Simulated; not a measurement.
## Nb started on a Ca site in rocksalt CaO, 64 atoms, charge 0

All numbers come from an electronic-structure code (PAW, plane waves, no spin–orbit coupling) at the single k point (¼, ¼, ¼) without its symmetry partners. The atoms were relaxed with PBEsol in a fixed cell; other functionals are single points on those atoms unless said otherwise. The valence top and gap of the host come from its small cell on a dense mesh, with the band extrema sought between the mesh points, lined up by the mean potential, PBEsol gap 3.54 eV, HSE06 gap 5.31 eV.

Relaxed structure:

```
CELL_PARAMETERS angstrom
9.53520 0.00000 0.00000
0.00000 9.53520 0.00000
0.00000 0.00000 9.53520
ATOMIC_POSITIONS crystal
O 0.25043 0.99998 0.00005
O 0.25168 0.00019 0.50018
O 0.25157 0.50005 0.00001
O 0.25947 0.50009 0.49993
O 0.74965 0.00007 0.00028
O 0.74858 0.00008 0.50020
O 0.74832 0.50003 0.00021
O 0.74128 0.50005 0.50023
O 0.99993 0.25040 0.00014
O 0.00015 0.25167 0.50022
O 0.99997 0.74970 0.00015
O 0.00022 0.74854 0.50021
O 0.49997 0.25155 0.00008
O 0.50006 0.25925 0.50016
O 0.49997 0.74845 0.99997
O 0.50015 0.74117 0.50020
O 0.00015 0.00011 0.25062
O 0.00006 0.00013 0.74985
O 0.00021 0.50014 0.25165
O 0.00018 0.50007 0.74851
O 0.50005 0.00000 0.25182
O 0.50012 0.00004 0.74866
O 0.50019 0.49989 0.25899
O 0.50006 0.49996 0.74085
O 0.25047 0.25029 0.25043
O 0.25038 0.25034 0.74989
O 0.25042 0.74977 0.25032
O 0.25043 0.74981 0.74965
O 0.74985 0.25038 0.25065
O 0.74979 0.25043 0.75000
O 0.74981 0.74973 0.25053
O 0.74977 0.74971 0.74999
Ca 0.99996 0.00011 0.00015
Ca 0.00014 0.00017 0.50028
Ca 0.99989 0.50006 0.00014
Ca 0.00005 0.50001 0.50009
Ca 0.50008 0.99998 0.00022
Ca 0.50018 0.00002 0.50018
Ca 0.50003 0.49999 0.00017
Ca 0.25022 0.25033 0.00006
Ca 0.25202 0.25207 0.50014
Ca 0.25028 0.74971 0.00009
Ca 0.25201 0.74825 0.49996
Ca 0.74974 0.25035 0.00030
Ca 0.74817 0.25207 0.50021
Ca 0.74979 0.74980 0.00017
Ca 0.74817 0.74813 0.50021
Ca 0.25036 0.00008 0.25033
Ca 0.25035 0.00004 0.74979
Ca 0.25208 0.49997 0.25198
Ca 0.25202 0.50008 0.74812
Ca 0.74981 0.00016 0.25055
Ca 0.74981 0.00019 0.74988
Ca 0.74827 0.50000 0.25221
Ca 0.74808 0.49989 0.74818
Ca 0.00017 0.25042 0.25045
Ca 0.00013 0.25036 0.74986
Ca 0.00000 0.74985 0.25046
Ca 0.00006 0.74989 0.74978
Ca 0.50011 0.25197 0.25212
Ca 0.50001 0.25191 0.74835
Ca 0.50014 0.74803 0.25207
Ca 0.50019 0.74808 0.74814
Nb 0.50025 0.50011 0.50005
```

Chemical potentials μ are those of reference phases of the elements at zero temperature by the same functional (the usual solids, diamond for C, grey Sn, and the molecules H2, N2, O2, F2, Cl2, Br2 and S8).

```tsv
functional	E(defect) − E(host) − Σ nμ + q·E_VBM (eV)	monopole (eV)	alignment (eV)	formation energy at E_F = VBM (eV)	moment (μB)	wall time, shared host
PBEsol	3.78	0.00	0.00	3.78	3.0	4.9 s on NVIDIA GB200 (relaxation)
```

Q: Estimate the formation energy and moment that HSE06 gives on these atoms.

A: 3.31 eV at E_F = VBM, moment 3.0 μB.

HSE06 one-electron levels near the gap (the ten most localised at most), from the host's valence top:

| level (eV) | spin | filling | atoms sharing it | element of the atom with most weight |
| --- | --- | --- | --- | --- |
| 3.48 | up | 1.00 | 2.6 | Nb |
| 3.48 | up | 1.00 | 2.6 | Nb |
| 3.48 | up | 1.00 | 2.6 | Nb |

All elements are taken at their own reference at once; growth conditions shift these energies, within the limits that competing phases set.

One k point and a cell of this size can leave errors of several tenths of an eV in such numbers.
